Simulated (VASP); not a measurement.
# PrTe (Fm-3m) in VASP: further runs

Runs on PrTe. Level: PBE+U. Tasks: single point.

Everything below comes from runs of VASP 6.6.1. Logs are shortened: lines on timing, memory, paths and dates and some standing lists are left out, and cuts for length are marked.

### Step 1. Starting point

The structure is cubic, space group Fm-3m (No. 225). Conventional cell: a = 6.317 Å, b = 6.317 Å, c = 6.317 Å, α = 90.00°, β = 90.00°, γ = 90.00°. Pr (site symmetry m-3m) has 6 Te at 3.16 Å as nearest neighbours. Around Te (site symmetry m-3m) lie 6 Pr at 3.16 Å.

The cell comes from a database or a generator and needn't be the stable form of this composition.

### Step 2. Single point, PBE+U, collinear spin, typed start

INCAR reads:

```
ALGO = Fast ; EDIFF = 1E-6
ENCUT = 520 ; GGA = PE
ISIF = 2 ; ISMEAR = 0
ISPIN = 2 ; LASPH = T
LCHARG = F ; LDAU = T
LDAUJ = 0.5 0 ; LDAUL = 3 -1
LDAUPRINT = 1 ; LDAUTYPE = 1
LDAUU = 8 0 ; LMAXMIX = 6
LORBIT = 11 ; LREAL = F
LWAVE = F ; MAGMOM = 2 0
NBANDS = 20 ; NELM = 150
PREC = Accurate ; SIGMA = 0.05
```

KPOINTS reads:

```
k-points
0
Gamma
  5 5 5
```

POSCAR reads:

```
PrTe
1.0
    0.0000000000      3.1586008300      3.1586008300
    3.1586008300      0.0000000000      3.1586008300
    3.1586008300      3.1586008300      0.0000000000
Pr Te
1 1
Direct
    0.5000000000      0.5000000000      0.5000000000
    0.0000000000      0.0000000000      0.0000000000
```

Potentials or basis: VASP PAW PBE potentials, release 64 (Pr, Te).

Command:

```
> cat potpaw_PBE.64/Pr/POTCAR potpaw_PBE.64/Te/POTCAR > POTCAR
> mpirun -np 1 vasp_std > vasp.out
```

OUTCAR:

```text
EDIFF = 1E-6
   ENCUT = 520
   GGA = PE
   ISIF = 2
   ISMEAR = 0
   ISPIN = 2
   LASPH = T
   LORBIT = 11
   LREAL = F
   NELM = 150
   PREC = Accurate

 ion  position               nearest neighbor table
   1  0.500  0.500  0.500-   2 3.16   2 3.16   2 3.16   2 3.16   2 3.16   2 3.16
   2  0.000  0.000  0.000-   1 3.16   1 3.16   1 3.16   1 3.16   1 3.16   1 3.16

  LATTYP: Found a face centered cubic cell.
 ALAT       =     6.3172016600

  Lattice vectors:

 A1 = (   0.0000000000,   3.1586008300,   3.1586008300)
 A2 = (   3.1586008300,   0.0000000000,   3.1586008300)
 A3 = (   3.1586008300,   3.1586008300,   0.0000000000)

Analysis of symmetry for initial positions (statically):
=====================================================================
 Subroutine PRICEL returns:
 Original cell was already a primitive cell.

 Routine SETGRP: Setting up the symmetry group for a
 face centered cubic supercell.

 Subroutine GETGRP returns: Found 48 space group operations
 (whereof 48 operations were pure point group operations)
 out of a pool of 48 trial point group operations.

The static configuration has the point symmetry O_h .

Analysis of symmetry for dynamics (positions and initial velocities):
=====================================================================
 Subroutine PRICEL returns:
 Original cell was already a primitive cell.

 Routine SETGRP: Setting up the symmetry group for a
 face centered cubic supercell.

 Subroutine GETGRP returns: Found 48 space group operations
 (whereof 48 operations were pure point group operations)
 out of a pool of 48 trial point group operations.

The dynamic configuration has the point symmetry O_h .

Analysis of structural, dynamic, and magnetic symmetry:
=====================================================================
 Subroutine PRICEL returns:
 Original cell was already a primitive cell.

 Routine SETGRP: Setting up the symmetry group for a
 face centered cubic supercell.

 Subroutine GETGRP returns: Found 48 space group operations
 (whereof 48 operations were pure point group operations)
 out of a pool of 48 trial point group operations.

The overall configuration has the point symmetry O_h .

 Subroutine INISYM returns: Found 48 space group operations
 (whereof 48 operations are pure point group operations),
 and found     1 'primitive' translations

----------------------------------------------------------------------------------------

                                     Primitive cell

  volume of cell :      63.0252

  direct lattice vectors                    reciprocal lattice vectors
     0.000000000  3.158600830  3.158600830    -0.158297939  0.158297939  0.158297939
     3.158600830  0.000000000  3.158600830     0.158297939 -0.158297939  0.158297939
     3.158600830  3.158600830  0.000000000     0.158297939  0.158297939 -0.158297939

  length of vectors
[... 118 lines left out ...]
 -0.0000  0.0001 -0.0000  0.0000 -0.0000  0.0000  0.0000
 -0.4488 -0.0000  0.5817 -0.0000  0.0000 -0.0000  0.0000
 -0.0000  0.0000 -0.0000  0.0023 -0.0000 -0.0000  0.0000
  0.0000 -0.0000  0.0000 -0.0000  0.5817 -0.0000  0.4488
 -0.0000  0.0000 -0.0000 -0.0000 -0.0000  0.9294 -0.0000
  0.0000  0.0000  0.0000  0.0000  0.4488 -0.0000  0.3499

spin component  2

  0.0015 -0.0000  0.0007 -0.0000 -0.0000  0.0000  0.0000
 -0.0000  0.0000 -0.0000  0.0000 -0.0000 -0.0000  0.0000
  0.0007 -0.0000  0.0012 -0.0000  0.0000  0.0000  0.0000
 -0.0000  0.0000 -0.0000  0.0021  0.0000  0.0000 -0.0000
 -0.0000 -0.0000  0.0000  0.0000  0.0012  0.0000 -0.0007
  0.0000 -0.0000  0.0000  0.0000  0.0000  0.0006 -0.0000
  0.0000  0.0000  0.0000 -0.0000 -0.0007 -0.0000  0.0015

 occupancies and eigenvectors

  o =  0.0000  v =  0.0000  0.0000  0.0000  0.0000  0.0000  0.0000  0.0000 -0.0000  1.0000  0.0000 -0.0000 -0.0000  0.0000 -0.0000      0.0000  0.0000  0.0000  0.0000  0.0000  0.0000  0.0000  0.0000  0.0000  0.0000  0.0000  0.0000  0.0000  0.0000
  o =  0.0001  v = -0.0000 -1.0000 -0.0000  0.0000 -0.0000  0.0000  0.0000  0.0000  0.0000  0.0000  0.0000  0.0000  0.0000  0.0000      0.0000  0.0000  0.0000  0.0000  0.0000  0.0000  0.0000  0.0000  0.0000  0.0000  0.0000  0.0000  0.0000  0.0000
  o =  0.0006  v =  0.0000  0.0000  0.0000  0.0000  0.0000  0.0000  0.0000  0.0030  0.0000 -0.0039  0.0000  0.7906  0.0000  0.6124      0.0000  0.0000  0.0000  0.0000  0.0000  0.0000  0.0000  0.0000  0.0000  0.0000  0.0000  0.0000  0.0000  0.0000
  o =  0.0006  v =  0.0000  0.0000  0.0000  0.0000  0.0000  0.0000  0.0000  0.6124  0.0000 -0.7906  0.0000 -0.0039  0.0002 -0.0030      0.0000  0.0000  0.0000  0.0000  0.0000  0.0000  0.0000  0.0000  0.0000  0.0000  0.0000  0.0000  0.0000  0.0000
  o =  0.0006  v =  0.0000  0.0000  0.0000  0.0000  0.0000  0.0000  0.0000  0.0001  0.0000 -0.0002  0.0000  0.0000 -1.0000  0.0000      0.0000  0.0000  0.0000  0.0000  0.0000  0.0000  0.0000  0.0000  0.0000  0.0000  0.0000  0.0000  0.0000  0.0000
  o =  0.0021  v =  0.0000  0.0000  0.0000  0.0000  0.0000  0.0000  0.0000 -0.0024  0.0000 -0.0018  0.0000 -0.6124 -0.0000  0.7906      0.0000  0.0000  0.0000  0.0000  0.0000  0.0000  0.0000  0.0000  0.0000  0.0000  0.0000  0.0000  0.0000  0.0000
  o =  0.0021  v =  0.0000  0.0000  0.0000  0.0000  0.0000  0.0000  0.0000 -0.7906  0.0000 -0.6124 -0.0001  0.0018 -0.0000 -0.0024      0.0000  0.0000  0.0000  0.0000  0.0000  0.0000  0.0000  0.0000  0.0000  0.0000  0.0000  0.0000  0.0000  0.0000
  o =  0.0021  v =  0.0000  0.0000  0.0000  0.0000  0.0000  0.0000  0.0000 -0.0000  0.0000 -0.0000  1.0000  0.0000  0.0000 -0.0000      0.0000  0.0000  0.0000  0.0000  0.0000  0.0000  0.0000  0.0000  0.0000  0.0000  0.0000  0.0000  0.0000  0.0000
  o =  0.0023  v = -0.0004 -0.0000 -0.0003 -0.9997 -0.0159  0.0000  0.0205  0.0000  0.0000  0.0000  0.0000  0.0000  0.0000  0.0000      0.0000  0.0000  0.0000  0.0000  0.0000  0.0000  0.0000  0.0000  0.0000  0.0000  0.0000  0.0000  0.0000  0.0000
  o =  0.0023  v =  0.7906 -0.0000  0.6124 -0.0005 -0.0004  0.0000  0.0005  0.0000  0.0000  0.0000  0.0000  0.0000  0.0000  0.0000      0.0000  0.0000  0.0000  0.0000  0.0000  0.0000  0.0000  0.0000  0.0000  0.0000  0.0000  0.0000  0.0000  0.0000
  o =  0.0023  v = -0.0005  0.0000 -0.0004  0.0259 -0.6122 -0.0000  0.7903  0.0000  0.0000  0.0000  0.0000  0.0000  0.0000  0.0000      0.0000  0.0000  0.0000  0.0000  0.0000  0.0000  0.0000  0.0000  0.0000  0.0000  0.0000  0.0000  0.0000  0.0000
  o =  0.9294  v =  0.0000 -0.0000  0.0000  0.0000 -0.0004 -1.0000 -0.0003  0.0000  0.0000  0.0000  0.0000  0.0000  0.0000  0.0000      0.0000  0.0000  0.0000  0.0000  0.0000  0.0000  0.0000  0.0000  0.0000  0.0000  0.0000  0.0000  0.0000  0.0000
  o =  0.9294  v =  0.6124  0.0000 -0.7906  0.0000  0.0000  0.0000  0.0000  0.0000  0.0000  0.0000  0.0000  0.0000  0.0000  0.0000      0.0000  0.0000  0.0000  0.0000  0.0000  0.0000  0.0000  0.0000  0.0000  0.0000  0.0000  0.0000  0.0000  0.0000
  o =  0.9294  v =  0.0000  0.0000  0.0000 -0.0000 -0.7906  0.0006 -0.6124  0.0000  0.0000  0.0000  0.0000  0.0000  0.0000  0.0000      0.0000  0.0000  0.0000  0.0000  0.0000  0.0000  0.0000  0.0000  0.0000  0.0000  0.0000  0.0000  0.0000  0.0000

 number of electron      18.9999995 magnetization       2.9204425

 Free energy of the ion-electron system (eV)
  ---------------------------------------------------
  ext. energy  EPLUGINS =         0.00000000
  ---------------------------------------------------
  free energy    TOTEN  =       -10.56353478 eV

  energy without entropy =      -10.56100043  energy(sigma->0) =      -10.56226761

 E-fermi :   6.5741     XC(G=0):  -9.6707

 val. band max:        6.5406488344   @ k =   0.4000   0.4000   0.0000
 cond. band min:       6.5971529292   @ k =   0.4000   0.4000   0.0000
 fundamental gap:      0.0565040947
 Fermi energy:         6.5740570132

 spin component 1

 k-point     1 :       0.0000    0.0000    0.0000
  band No.  band energies     occupation
      1     -27.1660      1.00000
      2      -9.5910      1.00000
      3      -9.5910      1.00000
      4      -9.5910      1.00000
      5      -4.9430      1.00000
      6       5.5065      1.00000
[... 206 lines left out ...]
      6       3.1928      1.00000
[... 12 lines left out ...]
     19      14.2128      0.00000
     20      15.0255      0.00000
 Fermi energy:         6.5740570132

 spin component 2

 k-point     1 :       0.0000    0.0000    0.0000
  band No.  band energies     occupation
      1     -25.8746      1.00000
      2      -8.6176      1.00000
      3      -8.6176      1.00000
      4      -8.6176      1.00000
      5      -4.9279      1.00000
      6       5.5166      1.00000
[... 219 lines left out ...]
     19      15.8502      0.00000
     20      16.2125      0.00000

------------------------ aborting loop because EDIFF is reached ----------------------------------------

  FORCE on cell =-STRESS in cart. coord.  units (eV):
  Direction    XX          YY          ZZ          XY          YZ          ZX
  --------------------------------------------------------------------------------------
  -------------------------------------------------------------------------------------
  Total        4.0767496      4.0767496      4.0767496     -0.0000000      0.0000000     -0.0000000
  in kB      103.6359401    103.6359401    103.6359401     -0.0000000      0.0000000     -0.0000000
  external PRESSURE =     103.6359401 kB  Pullay stress =       0.0000000 kB

 VOLUME and BASIS-vectors are now :
 -----------------------------------------------------------------------------
  energy-cutoff  :      520.00
  volume of cell :       63.03
      direct lattice vectors                 reciprocal lattice vectors
     0.000000000  3.158600830  3.158600830    -0.158297939  0.158297939  0.158297939
     3.158600830  0.000000000  3.158600830     0.158297939 -0.158297939  0.158297939
     3.158600830  3.158600830  0.000000000     0.158297939  0.158297939 -0.158297939

 POSITION                                       TOTAL-FORCE (eV/Angst)
 -----------------------------------------------------------------------------------
      3.15860      3.15860      3.15860         0.000000      0.000000      0.000000
      0.00000      0.00000      0.00000        -0.000000     -0.000000     -0.000000
 -----------------------------------------------------------------------------------
    total drift:                                0.000000      0.000000      0.000000

  FREE ENERGIE OF THE ION-ELECTRON SYSTEM (eV)
  ---------------------------------------------------
  free  energy   TOTEN  =       -10.5635347791 eV

  energy  without entropy=      -10.5610004331  energy(sigma->0) =      -10.56226761

 total charge

# of ion       s       p       d       f       tot
--------------------------------------------------
    1        1.971   5.390   0.305   2.792  10.458
    2        1.347   2.200   0.018   0.000   3.565
--------------------------------------------------
tot          3.319   7.589   0.323   2.792  14.023

 magnetization (x)

# of ion       s       p       d       f       tot
--------------------------------------------------
    1       -0.019  -0.048   0.030   2.777   2.739
    2       -0.004  -0.040   0.005   0.000  -0.039
--------------------------------------------------
tot         -0.024  -0.088   0.035   2.777   2.701
```

Run time: 2.7 min. Hardware: 1 thread of Intel Xeon Platinum 8488C (Sapphire Rapids), shared host; peak memory 0.26 GiB.

Results:

* Free energy: -10.5635 eV
* Pressure: 10.4 GPa
* Band gap on the k mesh: none (metal or under the smearing width)
* Net moment: 2.92 μB per cell
* Site moments: Pr +2.74; Te -0.04 μB
* Valence electrons inside the program's atomic spheres: Pr 10.46; Te 3.56

Eigenvalues of the final occupation matrices:
```
    site  spin  trace                         eigenvalues
site 1 f     1   2.79  0.00 0.00 0.00 0.00 0.93 0.93 0.93
site 1 f     2   0.01  0.00 0.00 0.00 0.00 0.00 0.00 0.00
```

Caveat: the magnetic or orbital state may not be the lowest; spin-orbit coupling is left out, which moves the levels of the heavy elements. The state reached can hang on the start; a lower one may exist.

[end of part 1 of 2]
